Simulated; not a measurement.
This input for PtS in the NiAs-type structure was spoiled on purpose:

```yaml
crystal:
  lattice:
    - [3.73894091996, 0.0, 0.0]
    - [-1.86947045998, 3.238017819935, 0.0]
    - [0.0, 0.0, 5.5709992036]
  atoms:
    - { symbol: Pt, position: [0.0, 0.0, 0.0], spin: 2.0 }
    - { symbol: Pt, position: [0.0, 0.0, 0.5], spin: 2.0 }
    - { symbol: S, position: [0.3333333333333, 0.6666666666667, 0.25] }
    - { symbol: S, position: [0.6666666666667, 0.3333333333333, 0.75] }
basis:
  ecutwfc: 420
  ecutrho_ratio: 4
kpoints:
  mp_grid: { grid: [10, 10, 6] }
hamiltonian:
  xc: pbe
  hubbard: { sites: [{ species: S, l: f, u_eff: 4.0 }] }
scf:
  occupations: { method: gaussian, width: 0.05 }
  max_iter: 60
output:
  forces: true
  stress: true
magnetization:
  spin_polarized: true
```

Launched as:
```sh
dft run input.yaml --threads 2 --pin off --max-ram 2662MiB --backend cpu --events-out ev --progress --plain --runs-dir out
```

Q: What is wrong with it?

A: A U on a shell that isn't there. Against the sound input: hamiltonian.hubbard: {"sites": [{"species": "S", "l": "f", "u_eff": 4.0}]} (the cap on iterations is only a precaution).

What the program printed:

```
Error: inconsistent input (hamiltonian.hubbard.sites[].l, hamiltonian.hubbard.sites[].shell): the file of S doesn't list 4f, and it can't be added: PBE doesn't bind the shell 4f of the free atom, whose level lies at +1.13 eV. Type an atom or ion with it (hamiltonian.pseudopotentials.projection_atoms), take another file or name another shell
```

The input was refused before any iteration. Cost: 0.06 s on 2 threads of AMD EPYC 9R45 96-Core Processor (Zen 5), with other jobs on the host, peak memory 0.099 GiB. The run before the change (PBE, 420 eV, 10×10×6 mesh) gave:

| run | P (GPa) | gap on the mesh (eV) | cell moment (μB) | largest force component (eV/Å) |
| --- | --- | --- | --- | --- |
| sound | 0.0 | metal | 0.00 | 0.000 |

The two runs also differ in their start: the sound one had the moments 0.05, 0.05, 0.00, 0.00 μB typed, and went on from the state of an earlier run.

The start was a prototype's sites filled with these elements, not a measured cell.
